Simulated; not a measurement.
**3-layer 1T-CrSe2 (AA) in a perpendicular field**

What dipole does a perpendicular field induce in the 3-layer 1T-CrSe2 (AA)? A positive field points along +c.

Main program and level: unnamed code; plane-wave DFT, PBE+U-D3(BJ), built-in PAW.

Most raw output is cut from this account.

**1. The structure**

The cell holds 9 atoms: 6 Se and 3 Cr. Its edges and angles: a = 3.210 Å, b = 3.210 Å, c = 63.006 Å, α = 90.0°, β = 90.0°, γ = 120.0°. Regions: layer 1: 1T-CrSe2, 3 atoms (2 Se and 1 Cr); layer 2: 1T-CrSe2, 3 atoms (2 Se and 1 Cr); layer 3: 1T-CrSe2, 3 atoms (2 Se and 1 Cr). Vacuum lies along c.

**2. Relaxation**

The starting cell is a guess, so the in-plane lattice and the atoms are relaxed first, with the slab cut off from its images along the normal.

File input.yaml:

```yaml
crystal:
  lattice:
    - [3.21, 0.0, 0.0]
    - [-1.605, 2.7799415461, 0.0]
    - [0.0, 0.0, 63.0061754013]
  atoms:
    - { symbol: Se, position: [0.6666666667, 0.3333333333, 0.3729793127] }
    - { symbol: Cr, position: [0.0, 0.0, 0.398919033], spin: 3.0 }
    - { symbol: Se, position: [0.3333333333, 0.6666666667, 0.4248587533] }
    - { symbol: Se, position: [0.6666666667, 0.3333333333, 0.4740602797] }
    - { symbol: Cr, position: [0.0, 0.0, 0.5], spin: 3.0 }
    - { symbol: Se, position: [0.3333333333, 0.6666666667, 0.5259397203] }
    - { symbol: Se, position: [0.6666666667, 0.3333333333, 0.5751412467] }
    - { symbol: Cr, position: [0.0, 0.0, 0.601080967], spin: 3.0 }
    - { symbol: Se, position: [0.3333333333, 0.6666666667, 0.6270206873] }
  periodic: [true, true, false]
magnetization:
  spin_polarized: true
kpoints:
  mp_grid: { grid: [12, 12, 1] }
hamiltonian:
  xc: pbe
  dispersion: d3bj
  hubbard: { sites: [{ species: Cr, l: d, u_eff: 2.0 }] }
scf:
  occupations: { method: fermi_dirac, width: 0.05 }
  convergence: { dr2_threshold: 1.0e-09 }
relax:
  f_tol: 0.004
  max_steps: 90
  cell: {}
output:
  write_potential: true
  write_density: true
  volumetric_format: npy
```

Run with:

```console
$ dft run input.yaml --threads 8 --pin off --max-ram 12288MiB --backend cpu --events-out ev --progress --plain --runs-dir out
```

Wall time 3.8 min (8 threads of AMD EPYC 9B45 (Zen 5), shared host); peak memory 4.1 GiB; 29 min of CPU time.

Relaxation path (22 of 24):

```tsv
step	energy less that of the first step (eV)	largest force component (eV/Å)	volume (Å³)
1	0.0000	0.1703	562.24
2	-0.5211	0.0603	618.50
3	-0.6152	0.3722	635.17
4	-1.1092	0.4486	680.21
5	-1.2661	0.3303	668.05
6	-1.1356	2.3416	651.86
8	-1.3396	0.1922	667.01
9	-1.3220	1.6788	661.46
10	-1.3493	0.1453	667.12
11	-1.3501	0.4813	664.39
12	-1.3548	0.0847	666.36
13	-1.3556	0.0407	665.77
14	-1.3559	0.0226	664.96
15	-1.3559	0.0068	665.04
16	-1.3559	0.0059	665.00
17	-1.3560	0.0036	664.93
19	-1.3841	0.0071	666.94
20	-1.3841	0.0059	667.31
21	-1.3841	0.0045	667.36
22	-1.3841	0.0027	667.35
23*	-1.3842	0.0027	667.35
23*	-1.3842	0.0027	667.35
```

Relaxation steps marked * repeat the geometry before them on a plane-wave basis chosen anew for their cell, so energy and pressure can jump there. Other such steps can lie between the rows shown. Relaxation steps 6, 9 were tried and not accepted.

Forces are held to the 12 operations that the run works with; a distortion that breaks them can't arise in this run.

```tsv
cell as run	before	after	change
a (Å)	3.210	3.497	+8.9 %
b (Å)	3.210	3.497	+8.9 %
```

The atoms that moved most (Å, along periodic axes as changes of fractional coordinates times the final cell, across vacuum about the mean position):

```tsv
atom	dx	dy	dz	length
Se9	0.000	0.000	-0.949	0.949
Se1	0.000	0.000	0.949	0.949
Cr8	0.000	0.000	-0.809	0.809
Cr2	0.000	0.000	0.809	0.809
Se7	0.000	0.000	-0.648	0.648
Se3	0.000	0.000	0.648	0.648
Se6	0.000	0.000	-0.166	0.166
Se4	0.000	0.000	0.166	0.166
```

This step gave:

| Quantity | Value |
| --- | --- |
| energy at zero smearing | -42951.0636 eV |
| total moment | 7.298 μB |

Site moment by atom:

```tsv
atom	site moment (μB)
Se1	-0.23
Cr2	2.79
Se3	-0.24
Se4	-0.23
Cr5	2.76
Se6	-0.23
Se7	-0.24
Cr8	2.79
Se9	-0.23
```

The lattice constant a goes from 3.210 to 3.497 Å.

**3. Single point, field 0**

A sawtooth potential applies the field, turning back in the middle of the vacuum. With the dipole correction the typed value is the field outside the slab. The induced dipole is small, so the SCF threshold is tight.

The cell differs from the one that the last finished run ended in (c 63.006 → 32.108 Å).

File input.yaml:

```yaml
crystal:
  lattice:
    - [3.4971918744, 0.0, 0.0]
    - [-1.7485959372, 3.0286570052, 0.0]
    - [0.0, 0.0, 32.1076195103]
  atoms:
    - { symbol: Se, position: [0.6666666667, 0.3333333333, 0.2803072958], spin: -0.23 }
    - { symbol: Cr, position: [0.0, 0.0, 0.3268317832], spin: 2.79 }
    - { symbol: Se, position: [0.3333333333, 0.6666666667, 0.3727183839], spin: -0.24 }
    - { symbol: Se, position: [0.6666666667, 0.3333333333, 0.4542553299], spin: -0.23 }
    - { symbol: Cr, position: [0.0, 0.0, 0.5], spin: 2.76 }
    - { symbol: Se, position: [0.3333333333, 0.6666666667, 0.5457446701], spin: -0.23 }
    - { symbol: Se, position: [0.6666666667, 0.3333333333, 0.6272816161], spin: -0.24 }
    - { symbol: Cr, position: [0.0, 0.0, 0.6731682168], spin: 2.79 }
    - { symbol: Se, position: [0.3333333333, 0.6666666667, 0.7196927042], spin: -0.23 }
magnetization:
  spin_polarized: true
kpoints:
  mp_grid: { grid: [18, 18, 1] }
  band_path:
    path: [[0, 0, 0], [0.5, 0, 0], [0.33333333, 0.33333333, 0], [0, 0, 0]]
    npoints: 16
hamiltonian:
  xc: pbe
  dispersion: d3bj
  hubbard: { sites: [{ species: Cr, l: d, u_eff: 2.0 }] }
scf:
  occupations: { method: fermi_dirac, width: 0.05 }
  convergence: { dr2_threshold: 1.0e-10 }
efield:
  axis: 3
  dipole_correction: true
  ramp_position: 0.97
  ramp_width: 0.06
  amplitude: 0
output:
  dos: { projected: true, e_range: [-6, 5] }
  bader: true
  write_potential: true
  write_density: true
  volumetric_format: npy
  elf: true
```

It took 39 s on 8 threads; peak memory 3.5 GiB; 5 min of CPU time.

This step gave:

```
energy at zero smearing   : -42951.0609 eV
total moment              : 7.251 μB
work function, upper face : 5.859 eV
dipole along the normal   : -1.77e-6 e·Å
```

Running mean over a fixed 2.5 Å (it still follows the layers) of the planar mean; the ramp of the sawtooth is left out. The electron's electrostatic potential energy less the Fermi level by z:

```tsv
z (Å)	electron's electrostatic potential energy less the Fermi level (eV)
4	5.86
5	5.86
6	5.82
7	5.12
8	1.83
9	-2.36
10	-5.37
11	-5.43
12	-2.54
13	-0.167
14	-0.684
15	-4.50
16	-5.78
17	-4.83
18	-0.946
19	-0.132
20	-2.09
21	-5.33
22	-5.46
23	-2.86
24	1.42
25	4.86
26	5.81
27	5.86
28	5.86
```

The density of states has structure finer than the step of the table below, so its rows give means over 0.25 eV, whole bins alone (the curve runs from -6 to 1.99 eV). Peaks (eV: height): total -4.400: 16.0, -2.550: 16.5, -1.950: 14.1, -1.560: 14.2, -1.340: 15.3, -1.150: 13.8, -1.040: 14.1; up -4.400: 12.3, -2.550: 14.5, -2.360: 8.84, -2.060: 9.17, -1.950: 9.67, -1.150: 9.18, -0.790: 8.86; down -3.160: 5.76, -2.170: 7.00, -1.810: 9.18, -1.560: 7.37, -1.480: 7.26, -1.310: 8.15, -1.040: 6.06.

Density of states against energy, zero at the Fermi level; means over each step; values in states/eV a cell:

```tsv
energy (eV)	total	up	down
-5.75	0	0	0
-5.50	0.288	0.288	0
-5.25	1.38	1.38	0
-5.00	2.63	2.02	0.602
-4.75	4.87	3.01	1.86
-4.50	7.36	4.71	2.65
-4.25	6.15	1.73	4.42
-4.00	7.42	4.09	3.34
-3.75	5.29	2.90	2.39
-3.50	6.96	3.95	3.00
-3.25	6.59	3.86	2.73
-3.00	7.34	4.78	2.55
-2.75	7.67	5.04	2.63
-2.50	10.7	7.81	2.89
-2.25	9.97	6.05	3.92
-2.00	11.1	6.79	4.27
-1.75	12.0	4.98	7.03
-1.50	12.1	5.38	6.72
-1.25	12.5	6.62	5.87
-1.00	10.9	6.41	4.45
-0.75	9.04	5.30	3.74
-0.50	6.98	4.68	2.30
-0.25	6.08	4.32	1.76
0.00	4.59	3.34	1.25
0.25	3.37	2.45	0.919
0.50	2.73	1.99	0.744
0.75	1.98	1.75	0.233
1.00	1.43	1.43	0
1.25	0.287	0.287	0
1.50	0.888	0.888	0
1.75	2.58	2.58	0
```

Projected DOS per atom over height of the atomic layer and energy from the Fermi level. Layers: Se Cr Se Se Cr Se Se Cr Se from below.

Ten even steps from '_' (0.00 states/eV) to '@' (1.86 states/eV), each cell a mean:
```
..::__..::..__::..
__________________
__________________
..__....__....__..
::..::::..::::..::
--::--::::::--::--
==--==------==--==
++++====++====++++
**%%==++@@++==%%**
##@@**++%%++**@@##
**%%++**%%**++%%**
++**++++##++++**++
==##++++##++++##==
--==--==**==--==--
====----==----====
++::----::----::++
++--++--::--++--++
::::++**::**++::::
..::====::====::..
__..............__
__________________
__________________
```
Columns: height of the atomic layer (Å) from 9 to 23.1 (not evenly spaced); rows upwards: energy from the Fermi level (eV) from -5.96 to 1.96.

Projected DOS per atom, spin up over height of the atomic layer and energy from the Fermi level. Layers: Se Cr Se Se Cr Se Se Cr Se from below.

Ten even steps from '_' (0.00 states/eV) to '@' (1.47 states/eV), each cell a mean:
```
..::....--....::..
________..________
..__..______..__..
..__....__....__..
..................
::::::::::::::::::
--==--::--::--==--
--**::::++::::**--
--@@..::@@::..@@--
::%%::::%%::::%%::
::##::::##::::##::
--##----##----##--
--@@==--%%--==@@--
..++::--##--::++..
::==::::==::::==::
::::....::....::::
------..::..------
..::::--::--::::..
..::::::::::::::..
__..............__
__________________
__________________
```
Columns: height of the atomic layer (Å) from 9 to 23.1 (not evenly spaced); rows upwards: energy from the Fermi level (eV) from -5.96 to 1.96.

Projected DOS per atom, spin down over height of the atomic layer and energy from the Fermi level. Layers: Se Cr Se Se Cr Se Se Cr Se from below.

Ten even steps from '0' (0.00 states/eV) to '9' (0.98 states/eV), each cell a mean:
```
000000000
000000000
000000000
000000000
101101101
101101101
303202303
515414515
726626627
968646869
847858748
515525515
413515314
412313214
413202314
514202415
416414614
216717612
003313300
000000000
000000000
000000000
```
Columns: height of the atomic layer (Å) from 9 to 23.1 (not evenly spaced); rows upwards: energy from the Fermi level (eV) from -5.96 to 1.96.

Deep bands are left out, so band numbers here count from the lowest band kept and differ from the log's. The electronic bands at the labelled points (eV, zero at the Fermi level; # counts the bands kept):

```tsv
point	up #21	up #22	up #24	up #26	down #13	down #15	down #16	down #18
Γ	0.78	0.78	1.04	1.13	0.49	0.74	0.74	0.82
halfway	-0.46	-0.28	0.19	0.55	-0.94	-0.49	-0.32	-0.02
M	-1.09	-0.86	-0.77	-0.61	-1.43	-1.17	-0.89	-0.77
halfway	-1.09	-0.93	-0.76	-0.30	-1.80	-1.52	-1.48	-1.03
K	-1.31	-0.79	-0.52	-0.30	-1.96	-1.56	-1.56	-1.28
halfway	-0.79	-0.51	0.01	0.46	-1.20	-1.00	-0.83	-0.24
Γ	0.78	0.78	1.04	1.13	0.49	0.74	0.74	0.82
```

Spin density in the ca plane at fractional y = 0.000, with atoms of Cr within 0.2 Å of it.

Values in e/Å³, 5 rows by 16 columns, each cell a mean:
```
0.0 0.0 0.0 0.0 0.0 0.0 0.0 0.0 0.8 0.9 0.0 0.0 0.0 0.1 1.3 0.2
0.0 0.0 0.0 0.0 0.0 0.0 0.0 0.0 0.1 0.1 0.0 0.0 0.0 0.0 0.1 0.0
0.0 0.0 0.0 0.0 0.0 0.0 0.0 0.0 0.0 0.0 0.0 0.0 0.0 0.0 0.0 0.0
0.0 0.0 0.0 0.0 0.0 0.0 0.0 0.0 0.1 0.1 0.0 0.0 0.0 0.0 0.2 0.0
0.0 0.0 0.0 0.0 0.0 0.0 0.0 0.0 1.2 1.4 0.0 0.0 0.0 0.2 2.1 0.4
```
Columns run along c (16.0 Å, from fractional 0.05 to 0.55 of the cell), rows up along a (3.5 Å). Atoms in or near the plane, at fractional coordinates: Cr at (0.33, 0.00), Cr at (0.50, 0.00).

ELF in the ca plane at fractional y = 0.000, with atoms of Cr within 0.2 Å of it. It is the smooth field of the valence electrons, not physical close to the nuclei.

Values, 5 rows by 16 columns, each cell a mean:
```
0.00 0.00 0.00 0.00 0.00 0.01 0.08 0.23 0.45 0.48 0.22 0.06 0.13 0.23 0.65 0.28
0.00 0.00 0.00 0.00 0.00 0.08 0.44 0.63 0.32 0.30 0.63 0.26 0.44 0.57 0.20 0.49
0.00 0.00 0.00 0.00 0.01 0.15 0.62 0.71 0.44 0.41 0.71 0.35 0.56 0.67 0.28 0.61
0.00 0.00 0.00 0.00 0.00 0.05 0.32 0.53 0.29 0.27 0.53 0.19 0.35 0.47 0.24 0.40
0.00 0.00 0.00 0.00 0.00 0.00 0.04 0.15 0.56 0.59 0.15 0.04 0.08 0.22 0.79 0.31
```
Columns run along c (16.0 Å, from fractional 0.05 to 0.55 of the cell), rows up along a (3.5 Å). Atoms in or near the plane, at fractional coordinates: Cr at (0.33, 0.00), Cr at (0.50, 0.00).

Electrostatic potential energy in the ca plane at fractional y = 0.000, with atoms of Cr within 0.2 Å of it. With pseudopotentials it is smooth inside the atoms' cores, unlike the true potential.

Ten even steps from '0' (-36 eV) to '9' (8 eV), each cell a mean:
```
99999999999999999999985000168999999986100058
99999999999999999999987422588999999988522478
99999999999999999999888877888899999888877888
99999999999999999998778899887789998778899887
99999999999999999998778999887789998778899987
99999999999999999998888888888889998888888888
99999999999999999999988655788999999988755688
99999999999999999999986100378999999987300268
99999999999999999999984000168999999986100048
```
Columns run along c (16.0 Å, from fractional 0.05 to 0.55 of the cell; values clipped at the 3rd and 97th percentile), rows up along a (3.5 Å). Atoms in or near the plane, at fractional coordinates: Cr at (0.33, 0.00), Cr at (0.50, 0.00).

The work function of the upper face is 5.86 eV.

**4. Atoms held, field 0.1 V/Å**

Edit input.yaml of step 3 so:

```diff
@@ -32,8 +32,6 @@
   dipole_correction: true
-  ramp_position: 0.97
-  ramp_width: 0.06
-  amplitude: 0
+  ramp_position: 0.9657
+  ramp_width: 0.0685
+  amplitude: 0.1
 output:
-  dos: { projected: true, e_range: [-6, 5] }
-  bader: true
   write_potential: true
@@ -41,2 +39 @@
   volumetric_format: npy
-  elf: true
```

Elapsed: 35 s, on 8 threads; peak memory 3.5 GiB; 4.4 min of CPU time.

The dipole is 0.0960 e·Å.

**5. Single point, field -0.1 V/Å**

Edit input.yaml of step 4 so:

```diff
@@ -34,3 +34,3 @@
   ramp_width: 0.0685
-  amplitude: 0.1
+  amplitude: -0.1
 output:
```

Elapsed: 42 s, on 8 threads; peak memory 3.5 GiB; 5.3 min of CPU time.

The dipole is -0.0960 e·Å.

**6. Single point, field 0.2 V/Å**

Edit input.yaml of step 5 so:

```diff
@@ -34,3 +34,3 @@
   ramp_width: 0.0685
-  amplitude: -0.1
+  amplitude: 0.2
 output:
```

It took 35 s on 8 threads; peak memory 3.5 GiB.

The dipole is 0.192 e·Å.

**7. Single point, field -0.2 V/Å**

Edit input.yaml of step 6 so:

```diff
@@ -34,3 +34,3 @@
   ramp_width: 0.0685
-  amplitude: 0.2
+  amplitude: -0.2
 output:
```

Wall time 35 s (8 threads); peak memory 3.5 GiB.

The dipole is -0.192 e·Å.

**8. Atoms held, field 0.35 V/Å**

Edit input.yaml of step 7 so:

```diff
@@ -32,6 +32,8 @@
   dipole_correction: true
-  ramp_position: 0.9657
-  ramp_width: 0.0685
-  amplitude: -0.2
+  ramp_position: 0.9475
+  ramp_width: 0.105
+  amplitude: 0.35
 output:
+  dos: { projected: true, e_range: [-6, 5] }
+  bader: true
   write_potential: true
@@ -39 +41,2 @@
   volumetric_format: npy
+  elf: true
```

Run time: 41 s. Hardware: 8 threads; peak memory 3.5 GiB; 5.3 min of CPU time.

The dipole is 0.336 e·Å.

**9. Response, atoms held**

This step: plane-wave DFT, PBE+U-D3(BJ), built-in PAW; response to a field along the normal, atoms held.

The dipoles give the slope, and the difference of two potentials shows where the field is screened.

This step gave:

```
equivalent conductor thickness p/(ε₀AE) : 16.39 Å
distance between the outer atoms        : 14.11 Å
```

Dipole of the cell against applied field:

```tsv
applied field (V/Å)	dipole of the cell (e·Å)
-0.200	-0.192
-0.100	-0.0960
0.000	-1.8e-6
0.100	0.0960
0.200	0.192
0.350	0.336
```

The total moment stays at 7.25 μB for applied field from -0.2 to 0.35 V/Å.

Local field over the applied field, running mean. From the potentials at -0.1 and 0.1 V/Å; running mean over 2.5 Å. The local field over applied field by z:

z (Å), local field over applied field and a bar from the least value:
```
        5      0.996 ##############################
        6      0.963 #############################
        7      0.790 ########################
        8      0.448 ##############
        9      0.130 ####
       10      0.025 #
       11      0.014 #
       12      0.006 
       13     -0.005 
       14     -0.005 
       15     -0.003 
       16     -0.001 
       17     -0.003 
       18     -0.005 
       19     -0.005 
       20      0.004 
       21      0.015 #
       22      0.022 #
       23      0.108 ###
       24      0.409 ############
       25      0.758 #######################
       26      0.955 #############################
       27      0.994 ##############################
```

Electrons, planar mean, per unit field. Induced electron density against z:

```tsv
z (Å)	induced electron density (e/Å³ per V/Å)
5	1.8e-5
6	1.7e-4
7	0.00121
8	0.00368
9	5.8e-4
10	-6.8e-4
11	3.8e-5
12	4.8e-5
13	1.5e-5
14	7.0e-7
15	-4.6e-5
16	1.3e-5
17	2.4e-5
18	-9.4e-6
19	2.0e-5
20	-5.6e-5
21	-1.9e-4
22	8.7e-4
23	-5.8e-4
24	-0.00351
25	-0.00147
26	-2.1e-4
27	-2.3e-5
```

By hand: between -0.1 and 0.1 V/Å the dipole changes by 0.1919 e·Å, a slope of 0.9596 e·Å²/V. A perfect conductor of thickness t has p = ε₀AEt, so t = 180.95 × 0.9596 / 10.592 = 16.39 Å (e/ε₀ = 180.95 V·Å, A in Å²).

The induced dipole is that of a conductor 16.39 Å thick.

**10. Relaxing in the field, field 0.1 V/Å**

This step: plane-wave DFT, PBE+U-D3(BJ), built-in PAW.

Now the atoms may follow the field. A weak field makes forces of meV/Å to tens of meV/Å, so the force tolerance is set well below the usual one.

Edit input.yaml of step 8 so:

```diff
@@ -18,6 +18,3 @@
 kpoints:
-  mp_grid: { grid: [18, 18, 1] }
-  band_path:
-    path: [[0, 0, 0], [0.5, 0, 0], [0.33333333, 0.33333333, 0], [0, 0, 0]]
-    npoints: 16
+  mp_grid: { grid: [12, 12, 1] }
 hamiltonian:
@@ -32,8 +29,9 @@
   dipole_correction: true
-  ramp_position: 0.9475
-  ramp_width: 0.105
-  amplitude: 0.35
+  ramp_position: 0.9657
+  ramp_width: 0.0685
+  amplitude: 0.1
+relax:
+  f_tol: 0.001
+  max_steps: 60
 output:
-  dos: { projected: true, e_range: [-6, 5] }
-  bader: true
   write_potential: true
@@ -41,2 +39 @@
   volumetric_format: npy
-  elf: true
```

Wall time 59 s (8 threads); peak memory 2.2 GiB; 7.5 min of CPU time.

Hardly anything moved in the relaxation; the energy changed by under 0.2 meV an atom.

Numbers from this step:

```
energy at zero smearing : -42951.0712 eV
total moment            : 7.298 μB
dipole along the normal : 0.09608 e·Å
```

The relaxation took 6 steps and lowered the energy by 4.7e-6 eV; the largest force on the free atoms ends at 6.9e-4 eV/Å.

The dipole is 0.0961 e·Å.

**11. Relaxing in the field, field -0.1 V/Å**

The opposite sign, again from the field-free geometry; the difference of the two cancels what relaxes without a field.

Edit input.yaml of step 10 so:

```diff
@@ -31,3 +31,3 @@
   ramp_width: 0.0685
-  amplitude: 0.1
+  amplitude: -0.1
 relax:
```

The job ended after 58 s (8 threads; peak memory 2.2 GiB; 7.3 min of CPU time).

Hardly anything moved in the relaxation; the energy changed by under 0.2 meV an atom.

Numbers from this step:

- dipole along the normal: -0.09608 e·Å

The relaxation took 6 steps and lowered the energy by 4.7e-6 eV; the largest force on the free atoms ends at 6.9e-4 eV/Å.

The dipole is -0.0961 e·Å.

(Part 1 of 2 ends here.)

[Logs are printed without paths, hosts, clocks, repeated set-up lines and the standing remarks that a program may print on its own settings, such as how far it seeks lower states.]

[Hosts, paths, dates, database ids (printed as entryN), source tags and the programs' standing remarks are cut or masked in the printed files.]

[Maps of the electrostatic potential energy from the program leave out the sawtooth potential of an applied field or a dipole correction, so their vacuum need not be flat; planar profiles and work functions include it.]
